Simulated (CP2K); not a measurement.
Runs of CP2K 2026.2 on PtS. It takes space group Fm-3m (No. 225, cubic). The conventional cell has a = 5.335 Å, b = 5.335 Å, c = 5.335 Å, α = 90.00°, β = 90.00°, γ = 90.00°. Pt (site symmetry m-3m) is surrounded by 6 S at 2.67 Å. Around S (site symmetry m-3m) lie 6 Pt at 2.67 Å. The cell comes from a database or a generator and needn't be the stable form of this composition.

| task | level | points a segment of the path (NPOINTS) | bands added on the path | cutoff of the non-local correlation (Ry) | gap on the mesh (eV) | pressure (GPa) |
| --- | --- | --- | --- | --- | --- | --- |
| band structure | LDA | 8 | 2 | - | none | -23.4 |
| single point | RPBE | - | - | - | none | -13.6 |
| single point | BLYP | - | - | - | none | (b) |
| band structure | r2SCAN | 8 | 2 | - | none | -18.5 |
| band structure | PBEsol | 8 | 2 | - | none | -21.3 |
| single point | rev-vdW-DF2 | - | - | 300 | none | (a) |

Alike in all rows: potentials or basis POTENTIAL_UZH Pt GTH-PBE-q18, S GTH-PBE-q6; TZVP-MOLOPT-PBE-GTH basis; no spin polarisation; cell as given; k mesh 9 × 9 × 9; smearing fermi-dirac 0.05 eV.

**Question.** Estimate the missing entries.

**Answer.** (a) -17.0; (b) -8.2.

Caveats: the potentials were made for another functional, which shifts forces and pressure; the basis of atomic orbitals isn't converged, which shifts pressures, moduli and gaps; spin-orbit coupling is left out, which moves the levels of the heavy elements (some runs).

A k mesh can miss the band edges, and the runs leave out spin-orbit coupling on Pt.

A gap of «none» marks a metal or a gap under the smearing width.

Runs at the PBE level aren't shown here.

Wall-clock times with 2 atoms in the input: BLYP single point, 30 s; LDA band structure, 30 s; RPBE single point, 31 s; PBEsol band structure, 31 s; rev-vdW-DF2 single point, 33 s; r2SCAN band structure, 74 s. They ran on one thread of Arm Neoverse V1. Launch command of the longest: `OMP_NUM_THREADS=1 cp2k.psmp -i pts_bands.inp -o pts_bands.out`. This isn't a like-for-like benchmark. The hosts were shared with other jobs, which can slow a run.
